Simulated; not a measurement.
## Structure optimisation: niobium, beta-Sn type

These are results of an electronic-structure code, DFT, r2SCAN, plane waves (500 eV) with PAW, scalar-relativistic, not measurements. The PAW files were generated under PBE, with cores re-solved for the functional.

k-point mesh 13×13×9, Fermi-Dirac smearing 0.05 eV, starting moments 1.00 ×2 μB. Cell and atoms relax.

Starting structure:

```xyz
2
Lattice="-2.5855 2.5855 1.4117 2.5855 -2.5855 1.4117 2.5855 2.5855 -1.4117" Properties=species:S:1:pos:R:3 pbc="T T T"
Nb    0.0000    0.0000    0.0000
Nb    0.0000    2.5855    0.7058
```

Problem. What cell does the relaxation end in?

Solution. Fddd with a = 2.739 Å, b = 5.422 Å, c = 9.883 Å; 18.35 Å³ per atom against 18.87 at the start (-2.8 %).

The cell has left the beta-Sn structure type; it ends in Fddd.

Problem. How much energy does the relaxation gain?

Solution. 450.6 meV per atom.

The k-point mesh keeps fewer symmetry operations than the starting structure has, so the cell can leave it.

Problem. Which magnetic state does it end in?

Solution. non-magnetic.

A run of the r2SCAN relaxation behind this (2 atoms in its input) took 9.2 min of wall time on 2 threads of Intel Xeon Platinum 8375C (Ice Lake), with a peak memory of 0.94 GiB. The host was shared, and the program was a development build.
